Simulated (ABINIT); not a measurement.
Write the native input for ABINIT 10.8.3 (patched build) that does the following.

| Quantity | Value |
| --- | --- |
| Task | equation of state |
| Functional | PBE |
| Potentials or basis | JTH PAW PBE v2.0 |
| Cutoff | 599 eV |
| k mesh | 8 × 8 × 8 |
| Occupations | fermi-dirac, width 0.05 eV |
| Spin | no spin polarisation |
| Fine-grid cutoff | 1197.3 eV |

PdS:

```
CELL_PARAMETERS angstrom
0.00000 2.72795 2.72795
2.72795 0.00000 2.72795
2.72795 2.72795 0.00000
ATOMIC_POSITIONS crystal
Pd 0.50000 0.50000 0.50000
S 0.00000 0.00000 0.00000
```

Measurements of this composition are mostly on another form, of space group No. 84.

The input as run:

run.abi

```
ndtset 7
getwfk -1
scalecart1 3*0.9795861087
scalecart2 3*0.9864848297
scalecart3 3*0.9932883884
scalecart4 3*1.0000000000
scalecart5 3*1.0066227096
scalecart6 3*1.0131594038
scalecart7 3*1.0196128224

pp_dirpath "./"
pseudos "Pd.GGA_PBE-JTH.xml, S.GGA_PBE-JTH.xml"

acell 3.8579004085 3.8579004085 3.8579004085 Angstrom
rprim
     0.0000000000     0.7071067812     0.7071067812
     0.7071067812     0.0000000000     0.7071067812
     0.7071067812     0.7071067812     0.0000000000
ntypat 2
znucl 46 16
natom 2
typat 1 2
xred
     0.5000000000     0.5000000000     0.5000000000
     0.0000000000     0.0000000000     0.0000000000

ecut 22.0
pawecutdg 44.0
pawxcdev 0

kptopt 1
ngkpt 8 8 8
nshiftk 1
shiftk 0.0 0.0 0.0

ixc 11

nband 16
occopt 3
tsmear 0.05 eV

nstep 100
tolvrs 1.0e-9

iomode 3
prtwf 1
prtden 0
prteig 0
prtebands 0
enunit 1
```

Potentials or basis: JTH PAW PBE v2.0.

Launch:

```bash
$ abinit run.abi > log 2>&1
```

It gave:

```
Equilibrium volume : outside the volumes run
```

Wall time 3.5 min on 1 thread of Arm Neoverse V1, on a shared host, peak memory 0.17 GiB.
